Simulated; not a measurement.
# TiSe, blende type: relaxing cell and atoms

Wanted: the geometry at rest of TiSe, blende type (a borrowed structure type, volume estimated), relaxing cell and atoms, and its electronic structure there.

Computed, not measured: unnamed code, DFT, r2SCAN, collinear spin, plane waves, PAW.

Symmetry: F-43m, No. 216, cubic system. Conventional cell: a = 5.888 Å, b = 5.888 Å, c = 5.888 Å, α = 90.00°, β = 90.00°, γ = 90.00°. Ti (site symmetry -43m) has 4 Se at 2.55 Å as nearest neighbours. Around Se (site symmetry -43m) lie 4 Ti at 2.55 Å.

In its conventional cell, by symmetry (the run takes the cell typed in the input):

```cif
data_structure
_symmetry_space_group_name_H-M 'F-43m'
_symmetry_Int_Tables_number 216
_cell_length_a 5.8884
_cell_length_b 5.8884
_cell_length_c 5.8884
_cell_angle_alpha 90.000
_cell_angle_beta 90.000
_cell_angle_gamma 90.000
_cell_volume 204.17
loop_
_atom_site_label
_atom_site_type_symbol
_atom_site_symmetry_multiplicity
_atom_site_Wyckoff_symbol
_atom_site_fract_x
_atom_site_fract_y
_atom_site_fract_z
_atom_site_occupancy
Ti1 Ti 4 a 0.00000 0.00000 0.00000 1
Se1 Se 4 c 0.75000 0.75000 0.25000 1
```

The first density is read from a saved solution for the starting cell.

The structure above is the start of the run; the results belong to its end.

| quantity | value |
| --- | --- |
| moves | 1 |
| energy gained | 0.3 meV/atom |
| largest move | 0.00 Å |
| space group (0.01 Å), before / after | F-43m / F-43m |
| cell | a = 4.176 Å, b = 4.176 Å, c = 5.908 Å, α = 90.00°, β = 90.00°, γ = 90.00° |
| volume | 25.76 Å³/atom (+0.9 %) |
| pressure at the end | 0.00 GPa |
| formation energy (elements from separate runs) | -0.87 eV/atom |
| character | half-metal |
| density of states, mean within 0.25 eV of the Fermi level | 4.7 per eV per cell |
| gap of spin down | 3.81 eV |
| Bader charges | Ti +1.36, Se -1.36 e |
| net moment | 3.98 μB per cell |
| largest moment | 1.74 μB on Ti (Bader basin) |

What this shows: The volume grew by 0.9 %, and the atoms end where they began within the cell. With 16 symmetry operations imposed, the end may be a saddle point towards distortions that break them. It is a half-metal: only one spin has states at the Fermi level; within 0.25 eV of the Fermi level the density of states averages 4.7 per eV per cell, mostly Ti d (90 %), but it varies sharply: 2.3 at the Fermi level itself, on this mesh. Ti loses most charge (+1.36 e on average) and Se gains most (-1.36 e). Against the elements' reference phases (Ti hcp, Se trigonal (grey) selenium; separate runs with the same functional) the formation energy is -0.87 eV per atom, so it holds against falling apart into elements.

Keep in mind: one start, so the state may not be the lowest.

Which input would start the first run of this session?

The input that was used; it is not the only one that fits:

input.yaml

```yaml
crystal:
  lattice:
    - [2.94421033, 2.94421033, 0.0]
    - [-2.94421033, 2.94421033, 0.0]
    - [0.0, 0.0, 5.88842066]
  atoms:
    - { symbol: Ti, position: [0.0, 0.0, 0.0], spin: 2.0 }
    - { symbol: Ti, position: [0.5, 0.5, 0.5], spin: 2.0 }
    - { symbol: Se, position: [0.5, 0.0, 0.25] }
    - { symbol: Se, position: [0.0, 0.5, 0.75] }
kpoints:
  mp_grid: { grid: [6, 6, 4], shift: [0, 0, 0] }
magnetization:
  spin_polarized: true
scf:
  occupations: { method: fermi_dirac }
  lower_state_search: "off"
hamiltonian:
  pseudopotentials: { kind: paw }
  xc: r2scan
basis:
  ecutwfc: 500
  fft_grid_basis: typed
relax:
  max_steps: 40
  cell: { p_target: 0.0 }
  f_tol: 0.03
output:
  forces: true
  stress: true
  eigenvalues: true
  bader: true
  populations: true
  elf: true
  write_potential: true
  volumetric_format: npy
  dos:
    e_range: [-12, 8]
    de: 0.05
    projected: { site_lists: { Se: [Se], Ti: [Ti] } }
checkpoint:
  read: saved_state
```

The run is started by

```sh
$ dft run input.yaml --threads 2 --pin off --max-ram 4096MiB --backend cpu --events-out ev --progress --plain --runs-dir out
```

Run time: the run behind this (4 atoms in its input) took 61 s of wall time on 2 threads of Intel Xeon 6975P-C (Granite Rapids). The host was shared, so the time is rough. The program was a development build.
